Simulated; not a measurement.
Structure types of CdTe were relaxed at one common pressure (all-electron LAPW under PBE, scalar-relativistic, no spin polarisation, zero temperature). They take these volumes:

| type | space group | V (Å³/atom) |
| --- | --- | --- |
| rocksalt | Fm-3m | 26.71 |
| CsCl | Pm-3m | 25.16 |
| zincblende | F-43m | 33.08 |
| wurtzite | P6_3mc | 33.09 |
| NiAs | P6_3/mmc | 27.02 |

Q: At about which pressure, and is the densest type also the lowest in enthalpy?

A: 4 GPa. The densest is CsCl, and it is 327 meV/atom above zincblende: its gain in pV doesn't pay for its higher energy here.

Cost: 5 timed runs behind this (inputs of 2 to 4 atoms) took 16 to 56 s of wall time each (median 31 s), on one thread of Intel Xeon 6975P-C (Granite Rapids). The hosts were shared with other jobs. The program was a development build.
